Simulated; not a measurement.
**Trial structures of ZnSnN2: starts and ends**

Theory: DFT PBE, scalar-relativistic, plane waves, PAW. All cells share a 420 eV cutoff and Γ-centred k meshes spaced at most about 0.3 Å⁻¹ (about 0.25 or finer for metals, 2π included). No spin polarisation in the final relaxations.

Each guess was relaxed in cell and atoms at zero pressure, within the symmetry of its start. These are static total energies at zero pressure. Coordination counts N atoms around Sn and Zn (those within 1.25 times the shortest such distance or 1.15 times the sum of covalent radii; a plus sign parts nearer from farther groups; the shortest distance is added where it is long for a bond).

```
guess     made from  start group  V start (Å³/atom)  end group  V end (Å³/atom)               coordination at the end  gap on mesh (eV)  E over the lowest end (meV/atom)
    1   random cell       P6/mmm               15.6          ?                ?                                     ?                 ?                                 ?
    2   CaCuO2 type       P4/mmm               14.0     P4/mmm             13.6                 Zn 8 from 2.6 Å, Sn 4                 0                               768
    3   PrYMg2 type       P4/mmm               20.9     P4/mmm             12.0                 Zn 8 from 2.5 Å, Sn 8                 0                               955
    4  FeNiPt2 type       P4/mmm               16.0     P4/mmm             11.7      Zn 8 from 2.5 Å, Sn 8 from 2.5 Å                 0                               912
    5   random cell        P-6m2               17.0      P-6m2             44.6  Zn 2+2 from 4.4 Å, Sn 6+6 from 5.2 Å                 0                                 0
    6   random cell       P4/mmm               15.4     P4/mmm             11.5                            Zn 6, Sn 6                 0                                57
```

Guess 1 as it starts:

```cif
data_structure
_symmetry_space_group_name_H-M 'P6/mmm'
_symmetry_Int_Tables_number 191
_cell_length_a 3.3086
_cell_length_b 3.3086
_cell_length_c 6.5913
_cell_angle_alpha 90.000
_cell_angle_beta 90.000
_cell_angle_gamma 120.000
_cell_volume 62.49
loop_
_atom_site_label
_atom_site_type_symbol
_atom_site_symmetry_multiplicity
_atom_site_Wyckoff_symbol
_atom_site_fract_x
_atom_site_fract_y
_atom_site_fract_z
_atom_site_occupancy
Zn1 Zn 1 a 0.00000 0.00000 0.00000 1
Sn1 Sn 1 b 0.00000 0.00000 0.50000 1
N1 N 2 e 0.00000 0.00000 0.72134 1
```

Task: Predict the end of this guess and its energy over the lowest end.

Result: It ends in space group P6/mmm (No. 191), with a = 5.270 Å, c = 7.199 Å, 43.3 Å³/atom and a gap of 0.38 eV. It lies 0.99 eV/atom over the lowest end, above guess 3 and so the highest of the set. Counting N atoms around Sn and Zn, this end has Zn 2, Sn 2 and the lowest (guess 5) has Zn 2+2 from 4.4 Å, Sn 6+6 from 5.2 Å. The lowest (guess 5) holds N–N pairs as short as in free N₂ molecules (shortest 1.10 Å); in this end the shortest N–N distance is 3.52 Å.

```
CELL_PARAMETERS angstrom
5.27005 0.00000 0.00000
-2.63502 4.56399 0.00000
0.00000 0.00000 7.19905
ATOMIC_POSITIONS crystal
Zn 0.00000 0.00000 0.00000
Sn 0.00000 0.00000 0.50000
N 0.00000 0.00000 0.75525
N 0.00000 0.00000 0.24475
```

Formation energies are uncorrected and refer to the elements' standard structures at the same level (N₂ as a molecule). The references include grey tin.

Task: Is the lowest end bound against the elements?

Result: No: its formation energy is +0.37 eV/atom. The separate elements lie lower, so it is unstable against them.

Weakly bound directions are ill-defined at this level, which has no dispersion term (P-6m2, P6/mmm), and this can change margins and order among such cells. Kohn–Sham gaps at this level usually fall short of measured ones. Cells relaxed within their symmetry can be saddle points. A lower structure may well exist outside this small set. Some types were kept out of the candidates beforehand, so the set may lack a known form.

The lowest end is hardly a nitride: its nitrogen has paired into N₂ with a shortest distance of 1.10 Å, and the metal atoms have no N neighbour within bonding range. The very strong N–N triple bond pays for the lost metal–nitrogen bonds. The +0.37 eV/atom against the elements then probably reflects mostly metallic cohesion lost in the expanded cell, and says little about the stability of ZnSnN2 itself.

Guess 6, with six-coordinate metals, comes within 57 meV/atom of this end, far below the other four. Energy follows neither density nor coordination number alone: the eightfold cells are compact but have long Zn–N contacts, while guess 1 ends as linear Zn–N–Sn–N chains, whose two bonds per metal atom leave much of the possible bonding unused.

The known form of ZnSnN2 is a wurtzite-derived semiconductor with tetrahedral metals and nitrogen, a bonding pattern absent from these ends. The zero gaps of five of the six ends therefore don't indicate that the actual compound is metallic.

Time and hardware: 6 of the runs behind this (PBE cell relaxation; inputs of 4 atoms) took 47 s to 2.7 min of wall time each (median 67 s), on one thread of Intel Xeon at 2.7 GHz. Launch command: `dft run input.yaml --threads 1 --pin off --max-ram 2560MiB --backend cpu --events-out ev --progress --plain --runs-dir out`. The hosts were shared with other jobs. The program was a development build.
